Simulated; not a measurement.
## CsCl-type TbAg

The computed numbers are results of PBEsol, scalar-relativistic (collinear spin) in a plane-wave PAW code at 420 eV, Γ-centred 8×8×8 mesh, 0.05 eV Gaussian smearing. The datasets are the program's generated set soft_2.

```cif
data_structure
_symmetry_space_group_name_H-M 'P 1'
_symmetry_Int_Tables_number 1
_cell_length_a 3.5982
_cell_length_b 3.5982
_cell_length_c 3.5982
_cell_angle_alpha 90.000
_cell_angle_beta 90.000
_cell_angle_gamma 90.000
_cell_volume 46.59
loop_
_atom_site_label
_atom_site_type_symbol
_atom_site_fract_x
_atom_site_fract_y
_atom_site_fract_z
_atom_site_occupancy
Tb1 Tb 0.00000 0.00000 0.00000 1
Ag1 Ag 0.50000 0.50000 0.50000 1
```

The start was a prototype's sites filled with these elements; the Crystallography Open Database holds the compound in this structure.

Magnetic state: ferromagnetic, site spin moments Tb 5.78 μB.

Task: Which orbitals carry the states at the Fermi level, and how many states are there?

Result: Within 0.1 eV of it: Tb 4f 91 % (shares among the projected shells). The density of states at the Fermi level is about 9 states/eV per cell, averaged over 0.3 eV.

Density of states (tetrahedra, averaged over 0.3 eV; states/eV per cell of 2 atoms; energy in eV from the Fermi level; projections on Löwdin-orthogonalised atomic orbitals, summed over sites):

```
    E  total  Tb 4f down  Tb 4f up  Ag 4d up  Ag 4d down  Tb 5d up
-6.40    0.0         0.0       0.0       0.0         0.0       0.0
-6.10    0.1         0.0       0.0       0.0         0.0       0.0
-5.80    0.2         0.0       0.0       0.0         0.0       0.0
-5.50    5.6         0.0       0.1       2.9         1.6       0.3
-5.20   12.7         0.0       0.2       5.5         5.8       0.3
-4.90   11.9         0.0       0.4       4.8         6.1       0.2
-4.60    3.3         0.0       0.2       1.3         1.6       0.1
-4.30   11.0         0.0       9.9       0.5         0.4       0.1
-4.00    7.9         0.0       7.0       0.4         0.1       0.1
-3.70    5.9         0.0       5.2       0.2         0.0       0.1
-3.40    0.7         0.0       0.1       0.1         0.0       0.1
-3.10    0.8         0.0       0.0       0.1         0.0       0.2
-2.80    1.0         0.0       0.0       0.1         0.1       0.2
-2.50    1.4         0.0       0.0       0.1         0.1       0.4
-2.20    0.6         0.0       0.0       0.0         0.0       0.2
-1.90    0.3         0.0       0.0       0.0         0.0       0.1
-1.60    0.3         0.0       0.0       0.0         0.0       0.1
-1.30    0.6         0.0       0.0       0.0         0.0       0.2
-1.00    1.1         0.1       0.0       0.0         0.0       0.4
-0.70    1.8         0.2       0.0       0.1         0.0       0.6
-0.40    2.1         0.6       0.0       0.0         0.1       0.5
-0.10    6.7         5.9       0.0       0.0         0.1       0.4
 0.20    7.2         5.8       0.0       0.0         0.0       0.7
 0.50   12.6        10.0       0.0       0.1         0.1       1.6
 0.80    1.8         0.3       0.0       0.0         0.0       0.4
 1.10    2.0         0.1       0.0       0.0         0.1       0.1
 1.40    1.4         0.0       0.0       0.0         0.0       1.0
 1.70    1.0         0.0       0.0       0.0         0.0       0.7
 2.00    1.8         0.0       0.0       0.0         0.0       0.6
 2.30    1.8         0.0       0.0       0.0         0.0       0.8
 2.60    1.6         0.0       0.0       0.0         0.0       0.7
 2.90    1.6         0.0       0.0       0.0         0.0       0.5
 3.20    1.6         0.0       0.0       0.0         0.0       0.4
 3.50    1.8         0.0       0.0       0.0         0.0       0.9
 3.80    2.0         0.0       0.0       0.1         0.0       1.1
 4.10    1.6         0.0       0.0       0.0         0.0       0.7
```

Without a U the open 4f shell is pinned at the Fermi level, an artefact: in the real crystal it splits into occupied and empty levels away from it, and its large orbital moment is missing here. Scalar-relativistic only: spin–orbit splittings of the heavy atoms' levels are missing. The run wasn't fully tested for a lower electronic state. Site moments are of spin, integrated over atomic spheres. No antiparallel order was tried.

The open shells may stand above their lowest state, and forces and pressures are less sure for it.

Timing: the run behind this (2 atoms in its input, 2 SCF iterations) took 7.1 s of wall time on 4 threads (processor not recorded). The program was a development build.
